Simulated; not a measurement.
**Calculated with an electronic-structure code: LuSi2Ir2, relaxation**

input.yaml:

```yaml
crystal:
  lattice:
    - [0.0, 4.040181, 0.0]
    - [4.040181, 0.0, 0.0]
    - [2.020091, 2.020091, -4.970223]
  atoms:
    - { symbol: Si, position: [0.372, 0.372, 0.256] }
    - { symbol: Si, position: [0.628, 0.628, 0.744] }
    - { symbol: Ir, position: [0.75, 0.25, 0.5] }
    - { symbol: Ir, position: [0.25, 0.75, 0.5] }
    - { symbol: Lu, position: [0.0, 0.0, 0.0] }
  symmetry: { tolerance: 0.0003 }
kpoints:
  mp_grid: { grid: [7, 7, 7], shift: [0, 0, 0] }
magnetization:
  spin_polarized: false
scf:
  occupations: { method: fermi_dirac }
  lower_state_search: "off"
hamiltonian:
  pseudopotentials: { kind: paw }
  xc: r2scan
basis:
  ecutwfc: 500
  fft_grid_basis: typed
relax:
  max_steps: 60
  f_tol: 0.03
output:
  forces: true
  stress: true
  eigenvalues: true
  bader: true
  populations: true
  elf: true
  write_potential: true
  volumetric_format: npy
  dos:
    e_range: [-12, 8]
    de: 0.05
    projected: { site_lists: { Ir: [Ir], Lu: [Lu], Si: [Si] } }
checkpoint:
  read: saved_state
```

Launch command:

```bash
dft run input.yaml --threads 2 --pin off --max-ram 2560MiB --backend cpu --events-out ev --progress --plain --runs-dir out
```

Origin of the cell: a known structure type with other elements, at an estimated volume, so it need not be a known compound.

The smearing width isn't typed, so it takes its default of 0.1 eV.

The saved state is a converged single point of the same cell.

Steps:

```tsv
step	ΔF (meV/atom)	max force component (eV/Å)	SCF iterations	step was
1	0.0	1.684	7	accepted
2	-24.0	0.048	6	accepted
3	-24.0	0.048	4	accepted
4	-24.0	0.002	5	accepted
```

Step 1, with forces in eV/Å:

```xyz
5
Lattice="0.000 4.040 0.000 4.040 0.000 0.000 2.020 2.020 -4.970" Properties=species:S:1:pos:R:3:forces:R:3 pbc="T T T" step=1
Si    2.020    2.020   -1.272    0.000    0.000    1.684
Si    4.040    4.040   -3.698    0.000    0.000   -1.684
Ir    2.020    4.040   -2.485    0.000    0.000    0.000
Ir    4.040    2.020   -2.485    0.000    0.000    0.000
Lu    0.000    0.000    0.000    0.000    0.000    0.000
```

Step 2, with forces in eV/Å:

```xyz
5
Lattice="0.000 4.040 0.000 4.040 0.000 0.000 2.020 2.020 -4.970" Properties=species:S:1:pos:R:3:forces:R:3 pbc="T T T" step=2
Si    2.020    2.020   -1.204    0.000    0.000    0.048
Si    4.040    4.040   -3.766    0.000    0.000   -0.048
Ir    2.020    4.040   -2.485    0.000    0.000    0.000
Ir    4.040    2.020   -2.485    0.000    0.000    0.000
Lu    0.000    0.000    0.000    0.000    0.000    0.000
```

Step 3, with forces in eV/Å:

```xyz
5
Lattice="0.000 4.040 0.000 4.040 0.000 0.000 2.020 2.020 -4.970" Properties=species:S:1:pos:R:3:forces:R:3 pbc="T T T" step=3
Si    2.020    2.020   -1.204    0.000    0.000    0.048
Si    4.040    4.040   -3.766    0.000    0.000   -0.048
Ir    2.020    4.040   -2.485    0.000    0.000    0.000
Ir    4.040    2.020   -2.485    0.000    0.000    0.000
Lu    0.000    0.000    0.000    0.000    0.000    0.000
```

Step 4, with forces in eV/Å:

```xyz
5
Lattice="0.000 4.040 0.000 4.040 0.000 0.000 2.020 2.020 -4.970" Properties=species:S:1:pos:R:3:forces:R:3 pbc="T T T" step=4
Si    2.020    2.020   -1.203    0.000    0.000    0.002
Si    4.040    4.040   -3.768    0.000    0.000   -0.002
Ir    2.020    4.040   -2.485    0.000    0.000    0.000
Ir    4.040    2.020   -2.485    0.000    0.000    0.000
Lu    0.000    0.000    0.000    0.000    0.000    0.000
```

```
Free energy lowered by  : 24.0 meV/atom
Final pressure          : -2.38 GPa
Relaxation steps listed : 4
```

Caveats: no moments, though an odd count or open d shells may carry them; no spin-orbit coupling, though heavy elements are present; the SCF threshold is looser than advised for a stress; the relaxation held the start's symmetry, so the end may be a saddle point.

It ran for 92 s on 2 threads of Arm Neoverse V1 (shared host), peak memory 0.71 GiB, from a saved density.
